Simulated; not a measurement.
# B chain started as a zigzag: period, moment and channels by functional, part 2 of 4

Wanted: the relaxed geometry and the open channels of the B chain started as a zigzag, by several methods.

DFT PBE, plane waves, PAW; relaxation of a chain's period (the session's first sound run).

So far. Step 2 (Relaxing the period, level PBE, cutoff 420 eV): The cell's length comes to 3.099 Å with no moment. The two atoms stand evenly on a line, so the true period is half of it.

### 3. Bands of the perfect wire, level PBE, cutoff 420 eV

This step: DFT PBE, plane waves, PAW; channels and complex bands of a perfect chain.

At the relaxed period the Bloch states of the perfect chain are found at each energy: those that move forward count the open channels, and those that decay describe how a disturbance dies away inside the wire itself. An energy step of 0.035 eV is under the 0.039 eV that the program asks for its thermal average at 300 K.

Contents of input.yaml:

```yaml
crystal:
  lattice:
    - [9.0, 0.0, 0.0]
    - [0.0, 7.5, 0.0]
    - [0.0, 0.0, 3.0986906031]
  atoms:
    - { symbol: B, position: [0.500000055, 0.5, 0.0] }
    - { symbol: B, position: [0.499999945, 0.5, 0.5] }
kpoints:
  mp_grid: { grid: [1, 1, 26] }
  band_path: { path: ["Γ", Z], npoints: 60 }
scf:
  occupations: { method: fermi_dirac, width: 0.05 }
hamiltonian:
  xc: pbe
output:
  transmission:
    e_range: [-2, 2]
    de: 0.035
    kmesh: [1, 1]
    reduced_basis: true
    leads: [[0, 0]]
  dos: { projected: true, e_range: [-6, 4] }
  write_potential: true
  write_density: true
  volumetric_format: npy
  elf: true
```

The run is started by

```
dft run input.yaml --threads 4 --pin off --max-ram 8192MiB --backend cpu --events-out ev --progress --plain --runs-dir out
```

Numbers of over 12 decimals in the logs are rounded to 6 here.

The log of the run:

```text
[...]
Crystal: 2 atoms, lattice volume = 209.162 Å³
Basis set: ecut = 420 eV, 4093 PW (Γ)
Bands: 7, of which v1, the nominal top of the filled ones, is band 3 counted from 1 (2 counted from 0)
Symmetry: 16 space group operations
[...]
k-points: 14 of 26
[...]
SCF iter   1: F=—  HF=-308.477738 eV  |F-HF|=—  |Δ(HF+E_count)|=         —  Δρ=2.93e-3  dr2=1.01e-2  ethr=1.77e-3  ⟨swp⟩=4.7  Hψ=797  notcnv=0
[...]
SCF iter   6: F=-308.482915 eV  HF=-308.482915 eV  |F-HF|=2.28e-11  |Δ(HF+E_count)|=   6.27e-9  Δρ=1.13e-7  dr2=1.46e-11  ethr=1.75e-11  ⟨swp⟩=3.4  Hψ=511  notcnv=0
SCF 1 converged in 6 iterations: F = -308.482915 eV  dr2 = 1.46e-11
[...]
NSCF: frozen V_eff on 61 k-points
transmission: 4 of 24 steps passed
transmission: 8 of 24 steps passed
[...]
transmission: 24 of 24 steps passed
WARN: The output density's exchange-correlation potential varies sharply where the density is thin. Do not read a vacuum level from v_tot or v_xc, or from such a field of the output density. On a cell that repeats whose density bears no net charge and no dipole along the vacuum's axis use v_es (v_loc + v_h of the components); under efield.dipole_correction with no amplitude use v_es + v_field, which holds any externa [...]
SCF converged after 6 iterations
Free energy (F): -308.482915 eV
[...]
Internal energy: -308.476442 eV  (E = F + TS)
E sigma→0 (E₀):  -308.479679 eV
Entropy (-TS):   -0.006473 eV (-3.237 meV/atom)
Fermi energy:    -4.745562 eV
[...]
--- Band table (eV; the first three rows and the last of 14) ---
[...]
--- Transmission ---
  basis      : 595 plane waves across, 4 finite elements along
  points     : 1, standing for a mesh of 1 x 1
  filling    : by the input's occupations and mesh, since the crystals that have channels conduct as metals do. If one of these is a semiconductor, that mesh has misplaced its level
  energies   : 115 from -2.000000 to 1.990000 eV about the Fermi level, 0.035000 eV apart; the leads are filled to 0.000000 eV, and channels, transmission and decay are at -0.005000 eV
  crystal 0  : B2, at the sites [0, 0], period 3.0987 Å: whole cells are its period
    offset         : up to 0.0000 Å between an atom of the period and one for which it stands
    filled         : 5.4 meV over the level at which it is neutral
    channels       : 2.000000e0 a spin
    conductance    : 2.2957e14 S/m² at 300 K; may be off by some 0.0 % by where its bands' edges are placed, 0.0 % from the distance to neutral
```

It took 6.6 s on 4 threads of Arm Neoverse V2, shared host; peak memory 0.43 GiB; 23 s of CPU time.

The column dr2 measures how far the density is from self-consistency, as an energy; F and HF (Harris–Foulkes) agree once it is small.

Numbers from this step:

```yaml
energy_at_zero_smearing: -308.4797 eV
channels_at_the_energy_nearest_the_fermi_level_one_spin: 2
conductance_of_the_lead_as_this_run_defines_it: 2.000 G₀
band_gap: 0 eV
```

Open channels of the lead, one spin against energy, zero at the Fermi level:

```
energy (eV)  open channels of the lead, one spin
     -0.985                                    0
     -0.810                                    2
     -0.600                                    2
     -0.390                                    2
     -0.215                                    2
     -0.005                                    2
      0.205                                    2
      0.415                                    2
      0.590                                    2
      0.800                                    2
      1.010                                    2
      1.185                                    2
      1.395                                    2
      1.605                                    2
      1.815                                    2
```

The slowest values at each energy, most degenerate partners merged, listed up to 1.5 1/Å. Table of Im kz of the slowest decaying states by energy, zero at the Fermi level:

```
energy (eV)  decay 1 (Å⁻¹)  decay 2 (Å⁻¹)  decay 3 (Å⁻¹)  decay 4 (Å⁻¹)
     -2.000          0.293          0.536          0.538           1.36
     -1.790          0.342          0.480          0.482           1.34
     -1.615          0.376          0.427          0.429           1.32
     -1.405          0.354          0.356          0.411           1.30
     -1.195          0.260          0.264          0.442           1.28
     -0.985          0.102          0.111          0.468           1.25
     -0.810          0.488           1.23           1.38           1.41
     -0.600          0.509           1.21           1.36           1.39
     -0.390          0.528           1.19           1.34           1.37
     -0.215          0.542           1.17           1.32           1.36
     -0.005          0.558           1.14           1.30           1.34
      0.205          0.571           1.12           1.28           1.31
      0.415          0.584           1.09           1.26           1.29
      0.590          0.593           1.07           1.24           1.28
      0.800          0.602           1.04           1.22           1.25
      1.010          0.611           1.02           1.19           1.23
      1.185          0.617          0.992           1.17           1.21
      1.395          0.624          0.963           1.15           1.19
      1.605          0.629          0.933           1.13           1.17
      1.815          0.634          0.902           1.10           1.14
```

Electronic bands along the path, in eV, zero at the Fermi level:

```
  point  band 1  band 2  band 3  band 4  band 5  band 6  band 7
      Γ   -8.12   -2.52   -0.95   -0.94    4.80    6.43    6.75
halfway   -7.53   -3.72   -0.01    0.00    5.73    7.20    7.20
      Z   -5.88   -5.88    2.77    2.77    2.78    2.78    8.43
```

The electronic bands as a text plot (rows in eV, shown from -8.0 to 6.2 only):

```
    5.9 |                           **********
    5.3 |              *************          ****
    4.7 |**************                           ***
    4.1 |                                            ****
    3.5 |                                                *****
    3.0 |                                                     ***
    2.4 |                                                  ******
    1.8 |                                             *****
    1.2 |                                       ******
    0.6 |                                *******
    0.0 |                       *********
   -0.6 |      *****************
   -1.2 |*******
   -1.8 |
   -2.4 |*********
   -3.0 |         ************
   -3.6 |                     ********
   -4.2 |                             *********
   -4.7 |                                      *******
   -5.3 |                                             ********
   -5.9 |                                                   *****
   -6.5 |                                          *********
   -7.1 |                              ************
   -7.7 |             *****************
         Γ                                                      Z
```

ELF in the ca plane at fractional y = 0.500, with atoms of B within 0.2 Å of it. It is the smooth field of the valence electrons, not physical close to the nuclei.

Ten even steps from '0' (0.00) to '9' (0.96), each cell a mean:
```
0000000000000000
0000000000000000
0000000000000000
0000000000000000
0000000000000000
0000000000000000
1112221111122211
3334443333344433
4456765444567654
4578987545789875
1379997313799973
0179997101799971
0279997202799972
3579997535799975
4567876545678765
3445554434455544
2222222222222222
1111111111111111
0000000000000000
0000000000000000
0000000000000000
0000000000000000
0000000000000000
0000000000000000
```
Columns run along c (3.1 Å), rows up along a (9.0 Å). Atoms in or near the plane, at fractional coordinates: B at (0.00, 0.50), B at (0.50, 0.50).

Electrostatic potential energy in the ca plane at fractional y = 0.500, with atoms of B within 0.2 Å of it. With pseudopotentials it is smooth inside the atoms' cores, unlike the true potential.

Ten even steps from '0' (-57 eV) to '9' (1 eV), each cell a mean:
```
9999999999999999
9999999999999999
9999999999999999
9999999999999999
9999999999999999
9999999999999999
9999999999999999
9999999999999999
9999999999999999
7889998878899988
2257875222578752
0015751000157510
0026762000267620
5678887656788876
9999999999999999
9999999999999999
9999999999999999
9999999999999999
9999999999999999
9999999999999999
9999999999999999
9999999999999999
9999999999999999
9999999999999999
```
Columns run along c (3.1 Å; values clipped at the 3rd and 97th percentile), rows up along a (9.0 Å). Atoms in or near the plane, at fractional coordinates: B at (0.00, 0.50), B at (0.50, 0.50).

Valence density in the ca plane at fractional y = 0.500, with atoms of B within 0.2 Å of it. It is the smooth field of the valence electrons, not physical close to the nuclei.

Values in e/Å³, 24 rows by 16 columns, each cell a mean:
```
0.0 0.0 0.0 0.0 0.0 0.0 0.0 0.0 0.0 0.0 0.0 0.0 0.0 0.0 0.0 0.0
0.0 0.0 0.0 0.0 0.0 0.0 0.0 0.0 0.0 0.0 0.0 0.0 0.0 0.0 0.0 0.0
0.0 0.0 0.0 0.0 0.0 0.0 0.0 0.0 0.0 0.0 0.0 0.0 0.0 0.0 0.0 0.0
0.0 0.0 0.0 0.0 0.0 0.0 0.0 0.0 0.0 0.0 0.0 0.0 0.0 0.0 0.0 0.0
0.0 0.0 0.0 0.0 0.0 0.0 0.0 0.0 0.0 0.0 0.0 0.0 0.0 0.0 0.0 0.0
0.0 0.0 0.0 0.0 0.0 0.0 0.0 0.0 0.0 0.0 0.0 0.0 0.0 0.0 0.0 0.0
0.0 0.0 0.0 0.0 0.0 0.0 0.0 0.0 0.0 0.0 0.0 0.0 0.0 0.0 0.0 0.0
0.0 0.0 0.0 0.0 0.0 0.0 0.0 0.0 0.0 0.0 0.0 0.0 0.0 0.0 0.0 0.0
0.1 0.1 0.1 0.1 0.1 0.1 0.1 0.1 0.1 0.1 0.1 0.1 0.1 0.1 0.1 0.1
0.3 0.3 0.3 0.3 0.3 0.3 0.3 0.3 0.3 0.3 0.3 0.3 0.3 0.3 0.3 0.3
0.5 0.6 0.7 0.8 0.8 0.8 0.7 0.6 0.5 0.6 0.7 0.8 0.8 0.8 0.7 0.6
0.3 0.6 1.0 1.2 1.2 1.2 1.0 0.6 0.3 0.6 1.0 1.2 1.2 1.2 1.0 0.6
0.4 0.6 0.9 1.0 1.0 1.0 0.9 0.6 0.4 0.6 0.9 1.0 1.0 1.0 0.9 0.6
0.4 0.4 0.5 0.5 0.5 0.5 0.5 0.4 0.4 0.4 0.5 0.5 0.5 0.5 0.5 0.4
0.2 0.2 0.2 0.2 0.2 0.2 0.2 0.2 0.2 0.2 0.2 0.2 0.2 0.2 0.2 0.2
0.1 0.1 0.1 0.1 0.1 0.1 0.1 0.1 0.1 0.1 0.1 0.1 0.1 0.1 0.1 0.1
0.0 0.0 0.0 0.0 0.0 0.0 0.0 0.0 0.0 0.0 0.0 0.0 0.0 0.0 0.0 0.0
0.0 0.0 0.0 0.0 0.0 0.0 0.0 0.0 0.0 0.0 0.0 0.0 0.0 0.0 0.0 0.0
0.0 0.0 0.0 0.0 0.0 0.0 0.0 0.0 0.0 0.0 0.0 0.0 0.0 0.0 0.0 0.0
0.0 0.0 0.0 0.0 0.0 0.0 0.0 0.0 0.0 0.0 0.0 0.0 0.0 0.0 0.0 0.0
0.0 0.0 0.0 0.0 0.0 0.0 0.0 0.0 0.0 0.0 0.0 0.0 0.0 0.0 0.0 0.0
0.0 0.0 0.0 0.0 0.0 0.0 0.0 0.0 0.0 0.0 0.0 0.0 0.0 0.0 0.0 0.0
0.0 0.0 0.0 0.0 0.0 0.0 0.0 0.0 0.0 0.0 0.0 0.0 0.0 0.0 0.0 0.0
0.0 0.0 0.0 0.0 0.0 0.0 0.0 0.0 0.0 0.0 0.0 0.0 0.0 0.0 0.0 0.0
```
Columns run along c (3.1 Å), rows up along a (9.0 Å). Atoms in or near the plane, at fractional coordinates: B at (0.00, 0.50), B at (0.50, 0.50).

By hand: the program gives 2.2957 × 10^14 S/m² over the cell's cross-section of 67.50 Å² = 6.750 × 10^-19 m², so one cell conducts 1.550 × 10^-4 S. Divided by G0 = 2e²/h = 7.748 × 10^-5 S this is 2.00 G0, a resistance of 6.45 kΩ.

At the computed energy nearest the Fermi level there are 2 channels a spin, and the thermal average gives 2.00 G₀.

### 4. Relaxation of atoms and period

This step: DFT LDA, plane waves, PAW; relaxation of a chain's period.

The relaxation is repeated under another functional. LDA has no gradient terms and tends to overbind, so it marks the short end of the likely bond lengths.

Contents of input.yaml:

```yaml
crystal:
  lattice:
    - [9.0, 0.0, 0.0]
    - [0.0, 7.5, 0.0]
    - [0.0, 0.0, 2.8183687164]
  atoms:
    - { symbol: B, position: [0.458373521, 0.5, 0.0], spin: 0.3 }
    - { symbol: B, position: [0.541626479, 0.5, 0.5], spin: 0.3 }
magnetization:
  spin_polarized: true
kpoints:
  mp_grid: { grid: [1, 1, 29] }
scf:
  occupations: { method: fermi_dirac, width: 0.05 }
hamiltonian:
  xc: lda
relax:
  cell: { fix: [a, b, alpha, beta, gamma] }
  max_steps: 60
```

The log of the run:

```text
[...]
Crystal: 2 atoms, lattice volume = 190.240 Å³
Basis set: ecut = 420 eV, 3743 PW (Γ)
Bands: 8, of which v1, the nominal top of the filled ones, is band 3 counted from 1 (2 counted from 0)
Symmetry: 8 space group operations
[...]
k-points: 15 of 29
[...]
Starting moments: Σ|m| = 0.6 μB on 2 of 2 sites
[...]
0.000000       0.046124       0.000000
        0.000000       0.000000       0.003794
  P = ⅓ Tr σ = 0.0193 GPa (0.193 kbar)
--- Relaxed structure (6 steps of the walk, 6 accepted, 2 SCFs on fresh bases) ---
[...]
cell:  # Å, volume = 207.8037 Å³
    - [9.0, 0.0, 0.0]
    - [0.0, 7.5, 0.0]
    - [0.0, 0.0, 3.078573]
  atoms:
    - { symbol: B, position: [0.499994, 0.5, 0.0] }
    - { symbol: B, position: [0.500006, 0.5, 0.500000] }
[key lines of the parts left out:]
SCF converged after 3 iterations
Magnetization: -0.0000 μB (3.0000 up, 3.0000 down)
Free energy (F): -295.473246 eV
Fermi energy:    -4.987759 eV
```

Wall time 6.7 s (4 threads); peak memory 0.38 GiB.

Relaxation path:

```
step  energy less that of the first step (eV)  largest force component (eV/Å)  pressure (GPa)  volume (Å³)
   1                                   0.0000                          3.0784           -0.45       190.24
   2                                  -0.7724                          3.0099           -0.22       199.44
   3                                  -1.4141                          0.5101            1.45       199.88
   4                                  -1.5586                          0.0644           -0.26       209.23
   5                                  -1.5630                          0.0088            0.02       207.66
  6*                                  -1.5674                          0.0088            0.05       207.66
   7                                  -1.5675                          0.0006            0.02       207.80
  8*                                  -1.5675                          0.0006            0.02       207.80
```

Relaxation steps marked * repeat the geometry before them on a plane-wave basis chosen anew for their cell, so energy and pressure can jump there.

The run keeps the 8 symmetry operations that it works with, so distortions that break them were not tested.

```
cell as run  before  after  change
      c (Å)   2.818  3.079  +9.2 %
```

The atoms that moved most (Å, along periodic axes as changes of fractional coordinates times the final cell, across vacuum about the mean position):

```
atom      dx     dy     dz  length
  B1   0.375  0.000  0.000   0.375
  B2  -0.375  0.000  0.000   0.375
```

Final coordinates:

```cif
data_structure
_symmetry_space_group_name_H-M 'P 1'
_symmetry_Int_Tables_number 1
_cell_length_a 9.0000
_cell_length_b 7.5000
_cell_length_c 3.0786
_cell_angle_alpha 90.000
_cell_angle_beta 90.000
_cell_angle_gamma 90.000
_cell_volume 207.80
loop_
_atom_site_label
_atom_site_type_symbol
_atom_site_fract_x
_atom_site_fract_y
_atom_site_fract_z
_atom_site_occupancy
B1 B 0.49999 0.50000 0.00000 1
B2 B 0.50001 0.50000 0.50000 1
```

The cell's length comes to 3.079 Å, -0.6 % against the first run, with no moment. The two atoms stand evenly on a line, so the true period is half of it.

### 5. Bands of the perfect wire, level LDA, cutoff 420 eV

This step: DFT LDA, plane waves, PAW; channels and complex bands of a perfect chain.

The channels are counted again under LDA, at the period that it gave.

Contents of input.yaml:

```yaml
crystal:
  lattice:
    - [9.0, 0.0, 0.0]
    - [0.0, 7.5, 0.0]
    - [0.0, 0.0, 3.0785731908]
  atoms:
    - { symbol: B, position: [0.499993548, 0.5, 0.0] }
    - { symbol: B, position: [0.500006452, 0.5, 0.5] }
kpoints:
  mp_grid: { grid: [1, 1, 26] }
  band_path: { path: ["Γ", Z], npoints: 60 }
scf:
  occupations: { method: fermi_dirac, width: 0.05 }
hamiltonian:
  xc: lda
output:
  transmission:
    e_range: [-2, 2]
    de: 0.035
    kmesh: [1, 1]
    reduced_basis: true
    leads: [[0, 0]]
  dos: { projected: true, e_range: [-6, 4] }
```

The log of the run:

```text
Warning: the atoms were moved onto the symmetric positions of the space group found under crystal.symmetry.tolerance 1.0e-5 (fractional; no operation is sought that the atoms, as they stand in a round, miss by more than twice it, and no atom is moved by as much as it), and the run uses the moved positions. Before a round's move an operation carried an atom to 1.16e-4 Å from where it should land, the largest such dist [...]
[...]
Fermi energy:    -4.970357 eV
[...]
--- Band table (eV; the first three rows and the last of 14) ---
[...]
--- Transmission ---
  basis      : 595 plane waves across, 4 finite elements along
  points     : 1, standing for a mesh of 1 x 1
[...]
crystal 0  : B2, at the sites [0, 0], period 3.0786 Å: whole cells are its period
[...]
filled         : 5.4 meV over the level at which it is neutral
    channels       : 2.000000e0 a spin
[...]
[key lines of the parts left out:]
SCF converged after 6 iterations
Free energy (F): -295.474235 eV
```

Elapsed: 6.4 s, on 4 threads; peak memory 0.43 GiB; 22 s of CPU time.

The open channels of the lead, one spin by energy, zero at the Fermi level:

```
energy (eV)  open channels of the lead, one spin
      -2.00                                    0
      -1.90                                    0
      -1.79                                    0
      -1.69                                    0
      -1.58                                    0
      -1.48                                    0
      -1.37                                    0
      -1.23                                    0
      -1.12                                    0
      -1.02                                    0
      -0.92                                    2
      -0.81                                    2
      -0.70                                    2
      -0.60                                    2
      -0.49                                    2
      -0.39                                    2
      -0.28                                    2
      -0.18                                    2
      -0.07                                    2
      -0.01                                    2
       0.07                                    2
       0.17                                    2
       0.28                                    2
       0.38                                    2
       0.48                                    2
       0.59                                    2
       0.69                                    2
       0.80                                    2
       0.91                                    2
       1.01                                    2
       1.11                                    2
       1.22                                    2
       1.36                                    2
       1.47                                    2
       1.57                                    2
       1.68                                    2
       1.78                                    2
       1.89                                    2
       1.99                                    2
```

At the computed energy nearest the Fermi level there are 2 channels a spin, and the thermal average gives 2.00 G₀.

(Continued in part 3 of 4.)

[Logs are printed without paths, hosts, clocks, repeated set-up lines and the standing remarks that a program may print on its own settings, such as how far it seeks lower states.]

[Hosts, paths, dates, database ids (printed as entryN), source tags and the programs' standing remarks are cut or masked in the printed files.]
